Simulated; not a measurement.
All numbers below come from DFT PBE, scalar-relativistic, plane waves, PAW. Settings: cutoff 420 eV, Γ-centred meshes spaced at most about 0.3 Å⁻¹, and about 0.25 Å⁻¹ or finer for metals (2π included), Gaussian smearing. No spin polarisation.

Energies over the elements count from the elements' standard structures at the same level, with no fitted energy shifts.

Temperature and zero-point effects are left out. Only the structures computed here compete, so a lower one can exist. These runs have no spin–orbit coupling, which can matter for Hf. The reference form of C is held partly by dispersion forces, which this level lacks.

A search for Hf5C3 gave 6 distinct relaxed structures. Coordination counts C atoms around Hf (those within 1.25 times the shortest such distance or 1.15 times the sum of covalent radii, 1.27 where that leaves under three; the shortest distance is added where it exceeds 1.18 times the sum of covalent radii; a slash parts the counts of unlike sites). Cells relaxed within their symmetry can be saddle points.

Question: What is the best candidate for Hf5C3?

Answer: The one with space group R-3m (No. 166), reached from: a cell proposed by chemical analogy. It has a = 3.302 Å, c = 39.536 Å, 15.6 Å³/atom, no gap on the mesh. Around Hf on a site of symmetry 3m lie 3 C at 2.27 Å and 9 Hf at 3.12–3.30 Å; Hf on a site of symmetry -3m is surrounded by 6 C at 2.35 Å and 12 Hf at 3.19–3.30 Å; Hf on a second site of symmetry 3m has 3 C at 2.24 Å and 9 Hf at 3.19–3.30 Å; around C on a site of symmetry -3m lie 6 Hf at 2.27 Å; 1 more site not described. Its energy over the elements is −0.72 eV/atom. It lies below the elements, which doesn't yet make it stable against other compounds or structures. An observed structure of this formula, if there is one, may be missing.

Space group R-3m:H (No. 166). a = 3.302 Å, b = 3.302 Å, c = 39.536 Å, α = 90.00°, β = 90.00°, γ = 120.00°
| atom | site | symmetry | x | y | z |
| --- | --- | --- | --- | --- | --- |
| Hf | 6c | 3m | 0.0000 | 0.0000 | 0.8021 |
| Hf | 3a | -3m | 0.0000 | 0.0000 | 0.0000 |
| Hf | 6c | 3m | 0.6667 | 0.3333 | 0.7313 |
| C | 3b | -3m | 0.6667 | 0.3333 | 0.8333 |
| C | 6c | 3m | 0.3333 | 0.6667 | 0.9651 |

Question: How much higher is the P4/mmm structure with 17.1 Å³/atom and coordination Hf 2/4 (reached from: Zn5Pd3 type (P4/mmm))?

Answer: 0.88 eV/atom. It has no gap on its mesh.

Question: How much higher is the R-3m structure with 15.4 Å³/atom and coordination Hf 2 from 3.9 Å/3/6 (reached from: a cell proposed by chemical analogy)?

Answer: 40 meV/atom. It has no gap on its mesh.
